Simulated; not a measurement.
## AgRhO₂: reading a single point

```
Rh Ag O
1.0
     3.01267    0.00000    0.00000
    -1.50633    2.60905    0.00000
     0.00000   -1.73936    6.27681
Rh Ag O
1 1 2
Direct
  0.50000 0.00000 0.50000
  0.00000 0.00000 0.00000
  0.11550 0.23100 0.34650
  0.88450 0.76900 0.65350
```

Method: r2SCAN, no spin polarisation; PAW, plane waves to 500 eV, 10×10×10 Γ-centred mesh, fermi-dirac occupations (width 0.1 eV), atoms fixed.

Task: Which element gives electrons and which takes them?

Result: Bader charges in e: Ag +0.46, Rh +1.42, O -0.94. In the mean Rh gives up most and O takes most.

Task: What is the band gap?

Result: The gap is 0.58 eV, indirect (the least direct gap found is 0.96 eV). A semilocal functional usually gives too small a gap.

Task: Is the cell too large or too small?

Result: The pressure is 9.9 GPa (compression positive), so with the atoms held at these fractions the cell would first expand; the forces are large, so a full relaxation may end otherwise. The principal stresses 4.5, 12.6, 12.6 GPa differ, so its shape would change too.

Task: Describe some of the short contacts.

Result: Rh–O at 1.99 Å: least valence density 0.79 e/Å³ and ELF 0.15 there. Ag–O at 2.17 Å: least valence density 0.51 e/Å³ and ELF 0.15 there. These are pseudo-fields; inside the PAW spheres they differ from the all-electron ones.

Origin: a known structure type with other elements, at an estimated volume, so it need not be a known compound. Caveats: atoms or cell far from equilibrium.

Run time: the run behind this (4 atoms in its input) took 26 s of wall time on one thread (processor not recorded). The program was a development build.
